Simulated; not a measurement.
Rocksalt alloy of PbTe and SnTe (12 of 32 Pb sites exchanged), 64 atoms

PAW, plane waves. PBEsol relaxation of volume and atoms (shape held) at the single k point (¼, ¼, ¼) without its symmetry partners; single points on the relaxed atoms at the Γ point alone, onto which points of the small cell's zone fold. Arrangement: quasirandom. No spin–orbit coupling unless named.

Relaxed structure:

```
CELL_PARAMETERS angstrom
12.78262 0.00000 0.00000
0.00000 12.78262 0.00000
0.00000 0.00000 12.78262
ATOMIC_POSITIONS crystal
Te 0.24685 0.99985 0.00025
Te 0.25016 0.00011 0.50003
Te 0.24935 0.50010 0.99987
Te 0.24993 0.50022 0.49968
Te 0.75266 0.99640 0.00291
Te 0.75039 0.99720 0.49685
Te 0.74940 0.50246 0.00260
Te 0.74987 0.50343 0.49644
Te 0.00229 0.24667 0.99987
Te 0.99983 0.25011 0.49988
Te 0.99955 0.75248 0.99784
Te 0.99721 0.75026 0.50330
Te 0.49631 0.24967 0.00309
Te 0.49992 0.25024 0.49680
Te 0.49957 0.74977 0.00284
Te 0.50320 0.75015 0.49686
Te 0.99742 0.00013 0.24754
Te 0.99966 0.99664 0.75351
Te 0.99983 0.50033 0.24960
Te 0.00228 0.50250 0.74983
Te 0.50321 0.99970 0.24974
Te 0.49963 0.99975 0.75004
Te 0.49989 0.49979 0.24998
Te 0.49626 0.50001 0.75013
Te 0.25263 0.25289 0.24637
Te 0.24901 0.25272 0.75257
Te 0.25337 0.74699 0.24774
Te 0.24727 0.74673 0.75377
Te 0.74672 0.25054 0.24990
Te 0.74917 0.24978 0.75002
Te 0.74790 0.75040 0.24987
Te 0.75293 0.74959 0.74999
Sn 0.99964 0.99924 0.00062
Sn 0.24892 0.25000 0.99956
Sn 0.24918 0.74979 0.00085
Sn 0.74954 0.74961 0.00136
Sn 0.75041 0.75035 0.50041
Sn 0.25000 0.49963 0.24911
Sn 0.24905 0.49979 0.74995
Sn 0.74984 0.99969 0.24966
Sn 0.74923 0.50026 0.24975
Sn 0.00039 0.74965 0.75107
Sn 0.49962 0.24963 0.24964
Sn 0.50096 0.74944 0.25007
Pb 0.99989 0.99969 0.50051
Pb 0.99959 0.49999 0.00002
Pb 0.99988 0.50045 0.49988
Pb 0.49970 0.99956 0.00035
Pb 0.50038 0.00001 0.49965
Pb 0.49933 0.49977 0.00043
Pb 0.49975 0.50020 0.49992
Pb 0.24983 0.25039 0.49922
Pb 0.25036 0.74974 0.50104
Pb 0.74891 0.24913 0.00018
Pb 0.74947 0.25001 0.49948
Pb 0.25016 0.99954 0.24970
Pb 0.24931 0.99929 0.75040
Pb 0.74973 0.99921 0.75014
Pb 0.74947 0.50011 0.74988
Pb 0.99934 0.25003 0.24949
Pb 0.99932 0.24962 0.75013
Pb 0.00067 0.74997 0.25040
Pb 0.49874 0.25000 0.75005
Pb 0.50053 0.74980 0.75042
```

What are the mean bond lengths by pair (pairs within 1.2 times the sum of covalent radii, less contacts 15 % beyond the pair's median; cation–cation pairs of compounds aside; long ionic contacts are cut short by that bound)?

Pb–Te 3.210 ± 0.019 Å (standard deviation, 120 bonds); Sn–Te 3.173 ± 0.019 Å (standard deviation, 72 bonds).

What gap lies between the top filled and the lowest empty level in the single points?

HSE06 0.64 eV (52 s on NVIDIA GB200); r²SCAN 0.47 eV (5.6 s on NVIDIA GB200).
